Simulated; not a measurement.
SnCl2 (CdI2 type), relaxed with r2SCAN+rVV10: 4 runs in a plane-wave code, each a calculation of independent-particle optics. The symmetry is P-3m1 (No. 164, trigonal); conventional cell a = 4.230 Å, c = 5.734 Å, 29.62 Å³ an atom. Sn is surrounded by 6 Cl at 2.86 Å; Cl is surrounded by 3 Sn at 2.86 Å. Note: simulated data, non-magnetic, for a generated structure that need not be the stable one.

```
CELL_PARAMETERS angstrom
4.23027 0.00000 0.00000
-2.11514 3.66353 0.00000
0.00000 0.00000 5.73427
ATOMIC_POSITIONS crystal
Sn 0.00000 0.00000 0.00000
Cl 0.33333 0.66667 0.25955
Cl 0.66667 0.33333 0.74045
```

On meshes this coarse, single peaks can be features of the mesh. No local fields, no excitons; the zone sum runs over the cells of the mesh, and ε∞ includes the bands left out of the spectrum. Up to four peaks are listed, those above 15 % of the tallest and inside the complete range; the four can differ from row to row. Rows marked drawn have settings drawn at random (some not listed).

```tsv
functional	k mesh	broadening (eV)	scissors (eV)	range (eV)	settings	direct gap on the mesh before scissors (eV)	ε∞ xx	ε∞ yy	ε∞ zz	complete up to (eV)	tallest peaks of mean ε₂ (eV)
PBE	6×6×4	0.1	0.00	0–14	chosen	2.51	5.44	5.44	4.84	14.0	4.95 6.50 9.60 11.10
r2SCAN	6×6×4	0.1	0.00	0–14	chosen	2.79	4.99	4.99	4.47	14.0	5.30 7.05 10.10 11.75
PBE	6×6×4	0.1	0.87 (to HSE06)	0–14	chosen	2.51	4.86	4.86	4.35	14.0	5.80 7.35 10.50 11.95
PBEsol	6×6×4	0.03	0.30	0–6	drawn	2.39	5.37	5.37	4.78	6.0	5.20
```

The fundamental gap is indirect (2.04 eV with PBE on 6×6×4); the table holds the direct one.

Spin-orbit coupling is left out.

Time and hardware: 4 timed runs behind this (inputs of 3 atoms) needed 14 to 27 s of wall time each, on 4 threads of Arm Neoverse V2. Launch command: `dft run input.yaml --threads 4 --pin off --max-ram 3686MiB --backend cpu --events-out ev --progress --plain --runs-dir out`. The hosts were shared, and the program was a development build.
